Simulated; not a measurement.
**F-GeGe-F chair monolayer in a perpendicular field**

Aim: how the F-GeGe-F chair monolayer screens a field along its normal, and what the field does to its bands. A positive field points along +c.

Program: an electronic-structure code. Level of theory: plane-wave DFT, PBE-D4, built-in PAW (set soft_1); PAW set soft_1, in the first sound run; inputs show where later runs differ. Results are calculated unless marked as measured.

This is a report of a sequence of runs, with most program output left out.

## 1. The starting structure

The cell holds 4 atoms: 2 F and 2 Ge. Cell: a = 3.960 Å, b = 3.960 Å, c = 39.640 Å, α = 90.0°, β = 90.0°, γ = 120.0°. Vacuum lies along c.

## 2. Relaxation

The starting cell is a guess, so the in-plane lattice and the atoms are relaxed first, with the slab cut off from its images along the normal.

File input.yaml:

```yaml
crystal:
  lattice:
    - [3.96, 0.0, 0.0]
    - [-1.98, 3.429460599, 0.0]
    - [0.0, 0.0, 39.6399999988]
  atoms:
    - { symbol: F, position: [0.6666666667, 0.3333333333, 0.4452573159] }
    - { symbol: Ge, position: [0.6666666667, 0.3333333333, 0.4899091826] }
    - { symbol: Ge, position: [0.3333333333, 0.6666666667, 0.5100908174] }
    - { symbol: F, position: [0.3333333333, 0.6666666667, 0.5547426841] }
  periodic: [true, true, false]
kpoints:
  mp_grid: { grid: [12, 12, 1] }
hamiltonian:
  xc: pbe
  dispersion: d4
  pseudopotentials: { kind: paw, paw: { folder: soft_1 } }
scf:
  occupations: { method: fermi_dirac, width: 0.05 }
  convergence: { dr2_threshold: 1.0e-09 }
relax:
  f_tol: 0.004
  max_steps: 90
  cell: {}
output:
  write_potential: true
  write_density: true
  volumetric_format: npy
```

The run is started by

```sh
$ dft run input.yaml --threads 4 --pin off --max-ram 6144MiB --backend cpu --events-out ev --progress --plain --runs-dir out
```

It took 61 s on 4 threads of Arm Neoverse V1, shared host; peak memory 1 GiB.

Step by step:

```
step  energy less that of the first step (eV)  largest force component (eV/Å)  volume (Å³)
   1                                   0.0000                          0.3123       538.34
   2                                  -0.1639                          0.2161       578.34
   3                                  -0.1930                          0.1970       611.58
   4                                  -0.1984                          0.0636       605.78
   5                                  -0.1987                          0.0120       604.82
   6                                  -0.1988                          0.0002       604.66
  7*                                  -0.2326                          0.0066       604.66
   8                                  -0.2353                          0.0022       615.07
   9                                  -0.2330                          0.0633       622.88
  10                                  -0.2350                          0.0011       618.87
 11*                                  -0.2383                          0.0022       618.87
  12                                  -0.2380                          0.0008       621.18
 13*                                  -0.2385                          0.0010       621.18
```

Relaxation steps marked * repeat the geometry before them on a plane-wave basis chosen anew for their cell, so energy and pressure can jump there. Relaxation step 9 was tried and not accepted.

The run keeps the 12 symmetry operations that it works with, so distortions that break them were not tested.

```
cell as run  before  after  change
      a (Å)   3.960  4.254  +7.4 %
      b (Å)   3.960  4.254  +7.4 %
```

The atoms that moved most (Å, along periodic axes as changes of fractional coordinates times the final cell, across vacuum about the mean position):

```
atom     dx     dy      dz  length
 Ge3  0.000  0.000  -0.103   0.103
 Ge2  0.000  0.000   0.103   0.103
  F1  0.000  0.000   0.103   0.103
  F4  0.000  0.000  -0.103   0.103
```

The relaxed structure:

```xyz
4
Lattice="4.2538 0.0000 0.0000 -2.1269 3.6839 0.0000 0.0000 0.0000 39.6400" Properties=species:S:1:pos:R:3
F     2.1269    1.2280   17.7531
Ge    2.1269    1.2280   19.5232
Ge    0.0000    2.4559   20.1168
F     0.0000    2.4559   21.8869
```

Numbers from this step:

| Quantity | Value |
| --- | --- |
| energy at zero smearing | -10207.0157 eV |

The lattice constant a goes from 3.960 to 4.254 Å.

## 3. Single point, field 0

A sawtooth potential applies the field, turning back in the middle of the vacuum. With the dipole correction the typed value is the field outside the slab. The induced dipole is small, so the SCF threshold is tight.

The cell differs from the one that the last finished run ended in (c 39.640 → 22.134 Å).

File input.yaml:

```yaml
crystal:
  lattice:
    - [4.2537901533, 0.0, 0.0]
    - [-2.1268950766, 3.6838903351, 0.0]
    - [0.0, 0.0, 22.1337875662]
  atoms:
    - { symbol: F, position: [0.6666666667, 0.3333333333, 0.4066181612] }
    - { symbol: Ge, position: [0.6666666667, 0.3333333333, 0.4865896721] }
    - { symbol: Ge, position: [0.3333333333, 0.6666666667, 0.5134103279] }
    - { symbol: F, position: [0.3333333333, 0.6666666667, 0.5933818388] }
kpoints:
  mp_grid: { grid: [12, 12, 1] }
  band_path:
    path: [[0, 0, 0], [0.5, 0, 0], [0.33333333, 0.33333333, 0], [0, 0, 0]]
    npoints: 16
hamiltonian:
  xc: pbe
  dispersion: d4
  pseudopotentials: { kind: paw, paw: { folder: soft_1 } }
scf:
  occupations: { method: fermi_dirac, width: 0.05 }
  convergence: { dr2_threshold: 1.0e-10 }
efield:
  axis: 3
  dipole_correction: true
  ramp_position: 0.97
  ramp_width: 0.06
  amplitude: 0
output:
  dos: { projected: true, e_range: [-6, 5] }
  bader: true
  write_potential: true
  write_density: true
  volumetric_format: npy
  elf: true
```

Elapsed: 26 s, on 4 threads; peak memory 0.66 GiB.

This step gave:

- energy at zero smearing: -10207.0161 eV
- work function, upper face: 7.026 eV
- dipole along the normal: 7.54e-7 e·Å

Running mean over a fixed 2.5 Å (it still follows the layers) of the planar mean; the ramp of the sawtooth is left out. Electron's electrostatic potential energy less the Fermi level against z:

z (Å), electron's electrostatic potential energy less the Fermi level (eV) and a bar from the least value:
```
     2.95       7.03 ##############################
     3.39       7.03 ##############################
     3.84       7.03 ##############################
     4.28       7.03 ##############################
     4.72       7.03 ##############################
     5.16       7.03 ##############################
     5.61       7.03 ##############################
     6.05       7.02 ##############################
     6.49       7.02 ##############################
     6.94       6.99 ##############################
     7.38       6.73 #############################
     7.82       5.95 ###########################
     8.26       5.07 ########################
     8.71       4.23 ######################
     9.15       2.74 ##################
     9.59       0.64 ############
    10.03      -1.38 ######
    10.48      -2.67 ##
    10.92      -3.35 
    11.21      -3.35 
    11.66      -2.67 ##
    12.10      -1.38 ######
    12.54       0.64 ############
    12.99       2.74 ##################
    13.43       4.23 ######################
    13.87       5.07 ########################
    14.31       5.95 ###########################
    14.76       6.73 #############################
    15.20       6.99 ##############################
    15.64       7.02 ##############################
    16.08       7.02 ##############################
    16.53       7.03 ##############################
    16.97       7.03 ##############################
    17.41       7.03 ##############################
    17.85       7.03 ##############################
    18.30       7.03 ##############################
    18.74       7.03 ##############################
    19.18       7.03 ##############################
```

The density of states has structure finer than the step of the table below, so its rows give means over 0.25 eV, whole bins alone (the curve runs from -6 to 1.99 eV). Peaks (eV: height): -4.870: 8.68, -4.790: 16.1, -4.730: 17.7, -4.350: 9.07, -3.880: 36.9, -3.350: 8.36.

Density of states against energy, zero at the Fermi level; means over each step:

energy (eV), density of states (states/eV a cell) and a bar:
```
    -5.25        0.0 
    -5.00        3.2 ##########
    -4.75        9.9 ##############################
    -4.50        5.0 ###############
    -4.25        5.8 ##################
    -4.00        8.0 ########################
    -3.75        8.9 ###########################
    -3.50        1.6 #####
    -3.25        3.2 ##########
    -3.00        1.2 ####
    -2.75        0.7 ##
    -2.50        0.5 ##
    -2.25        0.3 #
    -2.00        0.9 ###
    -1.75        1.2 ####
    -1.50        1.3 ####
    -1.25        1.7 #####
    -1.00        1.5 #####
    -0.75        0.9 ###
    -0.50        0.7 ##
    -0.25        0.5 ##
     0.00        0.1 
     0.25        0.0 
     0.50        0.1 
     0.75        0.1 
     1.00        0.2 
     1.25        0.2 #
     1.50        0.5 ##
     1.75        1.6 #####
```

Projected DOS per atom over height of the atomic layer and energy from the Fermi level. Layers: F Ge Ge F from below.

Ten even steps from '_' (0.00 states/eV) to '@' (3.57 states/eV), each cell a mean:
```
__::::__
________
________
________
________
________
________
__....__
__....__
__....__
__....__
________
________
________
--____--
++____++
@@____@@
++....++
%%----%%
..____..
________
________
```
Columns: height of the atomic layer (Å) from 9 to 13.1 (not evenly spaced); rows upwards: energy from the Fermi level (eV) from -5.96 to 1.96.

Electronic bands along the path, in eV, zero at the Fermi level:

```
  point  band 18  band 19  band 20  band 21  band 22  band 23  band 24  band 25
      Γ    -3.88    -3.88    -0.14    -0.04    -0.04     1.95     3.94     3.94
halfway    -3.88    -3.83    -2.66    -0.68     1.75     2.54     5.06     5.81
      M    -3.89    -3.74    -3.36    -1.08     1.52     3.69     4.87     8.12
halfway    -3.95    -3.67    -3.40    -1.71     3.01     3.90     4.87     7.03
      K    -3.98    -3.54    -3.54    -2.06     4.48     4.48     5.45     5.45
halfway    -3.91    -3.79    -2.84    -1.13     2.46     3.08     4.16     6.65
      Γ    -3.88    -3.88    -0.14    -0.04    -0.04     1.95     3.94     3.94
```

ELF in the ca plane at fractional y = 0.333, with atoms of F and Ge within 0.2 Å of it. It is the smooth field of the valence electrons, not physical close to the nuclei.

Ten even steps from '0' (0.00) to '9' (0.81), each cell a mean:
```
00000000000000000245421368863000000000000000
00000000000000001479963345664100000000000000
00000000000000002699995222464100000000000000
00000000000000002698685234354100000000000000
00000000000000002599984322564100000000000000
00000000000000001378862356764100000000000000
00000000000000000134311368863000100000000000
00000000000000000000000367752012210000000000
00000000000000000000000256642123321000000000
00000000000000000000000256642123321000000000
00000000000000000011000368752002210000000000
```
Columns run along c (16.0 Å, from fractional 0.09 to 0.81 of the cell), rows up along a (4.3 Å). Atoms in or near the plane, at fractional coordinates: F at (0.41, 0.67), Ge at (0.49, 0.67).

Valence density in the ca plane at fractional y = 0.333, with atoms of F and Ge within 0.2 Å of it. It is the smooth field of the valence electrons, not physical close to the nuclei.

Ten steps, logarithmic in the rise over the least value, from '0' (0 e/Å³) to '9' (29 e/Å³), each cell a mean:
```
00000000000000000000000011110000000000000000
00000000000000000012321123210000000000000000
00000000000000000136642477410000000000000000
00000000000000000147753599620000000000000000
00000000000000000035642377410000000000000000
00000000000000000012211122210000000000000000
00000000000000000000000011100000000000000000
00000000000000000000000001100000000000000000
00000000000000000000000000100000000000000000
00000000000000000000000001100000000000000000
00000000000000000000000001100000000000000000
```
Columns run along c (16.0 Å, from fractional 0.09 to 0.81 of the cell), rows up along a (4.3 Å). Atoms in or near the plane, at fractional coordinates: F at (0.41, 0.67), Ge at (0.49, 0.67).

Electrostatic potential energy in the ca plane at fractional y = 0.333, with atoms of F and Ge within 0.2 Å of it. With pseudopotentials it is smooth inside the atoms' cores, unlike the true potential.

Ten even steps from '0' (-26 eV) to '9' (3 eV), each cell a mean:
```
99999999999999999999988766678899999999999999
99999999999999999997676300368899999999999999
99999999999999999950013000037899999999999999
99999999999999999920002011027899999999999999
99999999999999999960024000047899999999999999
99999999999999999998786311368899999999999999
99999999999999999999998766778899999999999999
99999999999999999999998877778899999999999999
99999999999999999999998887777899999999999999
99999999999999999999998887777899999999999999
99999999999999999999998877778899999999999999
```
Columns run along c (16.0 Å, from fractional 0.09 to 0.81 of the cell; values clipped at the 3rd and 97th percentile), rows up along a (4.3 Å). Atoms in or near the plane, at fractional coordinates: F at (0.41, 0.67), Ge at (0.49, 0.67).

The work function of the upper face is 7.03 eV.

## 4. Single point, field 0.05 V/Å

input.yaml: that of step 3 with these lines changed.

```diff
@@ -27,6 +27,4 @@
   ramp_width: 0.06
-  amplitude: 0
+  amplitude: 0.05
 output:
-  dos: { projected: true, e_range: [-6, 5] }
-  bader: true
   write_potential: true
@@ -34,2 +32 @@
   volumetric_format: npy
-  elf: true
```

It took 12 s on 4 threads; peak memory 0.61 GiB.

The dipole is 0.0149 e·Å.

## 5. Single point, field -0.05 V/Å

input.yaml: that of step 4 with these lines changed.

```diff
@@ -27,3 +27,3 @@
   ramp_width: 0.06
-  amplitude: 0.05
+  amplitude: -0.05
 output:
```

Wall time 12 s (4 threads); peak memory 0.61 GiB; 45 s of CPU time.

The dipole is -0.0149 e·Å.

## 6. Atoms held, field 0.1 V/Å

input.yaml: that of step 5 with these lines changed.

```diff
@@ -25,5 +25,5 @@
   dipole_correction: true
-  ramp_position: 0.97
-  ramp_width: 0.06
-  amplitude: -0.05
+  ramp_position: 0.9218
+  ramp_width: 0.1563
+  amplitude: 0.1
 output:
```

It took 11 s on 4 threads; peak memory 0.61 GiB; 41 s of CPU time.

The dipole is 0.0297 e·Å.

## 7. Atoms held, field 0.2 V/Å

input.yaml: that of step 6 with these lines changed.

```diff
@@ -27,3 +27,3 @@
   ramp_width: 0.1563
-  amplitude: 0.1
+  amplitude: 0.2
 output:
```

It took 12 s on 4 threads; peak memory 0.61 GiB; 44 s of CPU time.

The dipole is 0.0595 e·Å.

## 8. Single point, field 0.3 V/Å

input.yaml: that of step 7 with these lines changed.

```diff
@@ -25,6 +25,8 @@
   dipole_correction: true
-  ramp_position: 0.9218
-  ramp_width: 0.1563
-  amplitude: 0.2
+  ramp_position: 0.9186
+  ramp_width: 0.1628
+  amplitude: 0.3
 output:
+  dos: { projected: true, e_range: [-6, 5] }
+  bader: true
   write_potential: true
@@ -32 +34,2 @@
   volumetric_format: npy
+  elf: true
```

Elapsed: 27 s, on 4 threads; peak memory 0.64 GiB; 1.7 min of CPU time.

The dipole is 0.0892 e·Å.

## 9. Response, atoms held

This step: plane-wave DFT, PBE-D4, built-in PAW (set soft_1); response to a field along the normal, atoms held; PAW set soft_1.

The dipoles give the slope, and the difference of two potentials shows where the field is screened.

This step gave:

| Property | Result |
| --- | --- |
| equivalent conductor thickness p/(ε₀AE) | 3.433 Å |
| distance between the outer atoms | 4.134 Å |

Table of dipole of the cell by applied field:

```
applied field (V/Å)  dipole of the cell (e·Å)
             -0.050                   -0.0149
              0.000                    7.5e-7
              0.050                    0.0149
              0.100                    0.0297
              0.200                    0.0595
              0.300                    0.0892
```

Local field over the applied field, running mean. From the potentials at -0.05 and 0.05 V/Å; running mean over 2.5 Å. Table of local field over applied field by z:

```
z (Å)  local field over applied field
  4.5                           1.000
  5.0                           1.000
  5.5                           1.000
  6.0                           0.998
  6.5                           0.993
  7.0                           0.971
  7.5                           0.913
  8.0                           0.821
  8.5                           0.713
  9.0                           0.601
  9.5                           0.464
 10.0                           0.329
 10.5                           0.249
 11.0                           0.235
 11.5                           0.241
 12.0                           0.302
 12.5                           0.424
 13.0                           0.567
 13.5                           0.683
 14.0                           0.793
 14.5                           0.890
 15.0                           0.960
 15.5                           0.989
 16.0                           0.997
 16.5                           0.999
 17.0                           1.000
 17.5                           1.000
 18.0                           1.000
```

The induced electron density oscillates, so the rows of the table below give means over windows of 0.5 Å about each position, cut where the curve ends. Its maxima inside the range that stand out by 2 % of the span (Å: e/Å³ per V/Å): 8.56: 0.00279, 9.30: 0.00158, 10.48: 0.00344, 12.39: 7.4e-5, 13.13: -4.7e-4. Its minima: 9.00: 4.7e-4, 9.74: -7.4e-5, 11.66: -0.00344, 12.84: -0.00158, 13.58: -0.00279.

Electrons, planar mean, per unit field. The induced electron density by z; means over each step:

```
z (Å)  induced electron density (e/Å³ per V/Å)
  5.0                                   2.1e-7
  5.5                                   1.0e-6
  6.0                                   5.1e-6
  6.5                                   2.4e-5
  7.0                                   1.1e-4
  7.5                                   4.3e-4
  8.0                                  0.00142
  8.5                                  0.00250
  9.0                                  0.00114
  9.5                                   5.9e-4
 10.0                                  0.00102
 10.5                                  0.00296
 11.0                                   4.5e-4
 11.5                                 -0.00265
 12.0                                 -0.00174
 12.5                                  -2.8e-4
 13.0                                 -0.00107
 13.5                                 -0.00225
 14.0                                 -0.00182
 14.5                                  -6.2e-4
 15.0                                  -1.5e-4
 15.5                                  -3.6e-5
 16.0                                  -7.8e-6
 16.5                                  -1.6e-6
 17.0                                  -3.2e-7
```

By hand: between -0.05 and 0.05 V/Å the dipole changes by 0.02973 e·Å, a slope of 0.2973 e·Å²/V. A perfect conductor of thickness t has p = ε₀AEt, so t = 180.95 × 0.2973 / 15.670 = 3.43 Å (e/ε₀ = 180.95 V·Å, A in Å²).

The induced dipole is that of a conductor 3.43 Å thick.

## 10. Same geometry, cutoff 420 eV, functional LDA

This step: plane-wave DFT, LDA, built-in PAW (set soft_1); PAW set soft_1.

The geometry is kept and the functional is LDA; other changes against the main runs: SCF threshold 1.0e-10 → 1.0e-09 eV, k-mesh 12×12×1 → 6×6×1 and no dispersion term, which doesn't act on the electrons.

File input.yaml:

```yaml
crystal:
  lattice:
    - [4.2537901533, 0.0, 0.0]
    - [-2.1268950766, 3.6838903351, 0.0]
    - [0.0, 0.0, 22.1337875662]
  atoms:
    - { symbol: F, position: [0.6666666667, 0.3333333333, 0.4066181612] }
    - { symbol: Ge, position: [0.6666666667, 0.3333333333, 0.4865896721] }
    - { symbol: Ge, position: [0.3333333333, 0.6666666667, 0.5134103279] }
    - { symbol: F, position: [0.3333333333, 0.6666666667, 0.5933818388] }
kpoints:
  mp_grid: { grid: [6, 6, 1] }
hamiltonian:
  xc: lda
  pseudopotentials: { kind: paw, paw: { folder: soft_1 }, xc_functional: pbe }
scf:
  occupations: { method: fermi_dirac, width: 0.05 }
  convergence: { dr2_threshold: 1.0e-09 }
efield:
  axis: 3
  dipole_correction: true
  ramp_position: 0.9218
  ramp_width: 0.1563
  amplitude: 0.1
output:
  write_potential: true
  write_density: true
  volumetric_format: npy
```

The job ended after 2.7 s (4 threads; peak memory 0.51 GiB; 9.6 s of CPU time).

Numbers from this step:

| Item | Value |
| --- | --- |
| energy at zero smearing | -10018.2973 eV |
| dipole along the normal | 0.02977 e·Å |

The dipole is 0.0298 e·Å.

[end of part 1 of 2]

[Logs are printed without paths, hosts, clocks, repeated set-up lines and the standing remarks that a program may print on its own settings, such as how far it seeks lower states.]

[Hosts, paths, dates, database ids (printed as entryN), source tags and the programs' standing remarks are cut or masked in the printed files.]

[Maps of the electrostatic potential energy from the program leave out the sawtooth potential of an applied field or a dipole correction, so their vacuum need not be flat; planar profiles and work functions include it.]

[The density of states shown here was stored with 400 of the rows of the run's finer table, so its peaks can read low, often by over a quarter, or be missed, and its means over a window can be off by a tenth or more.]
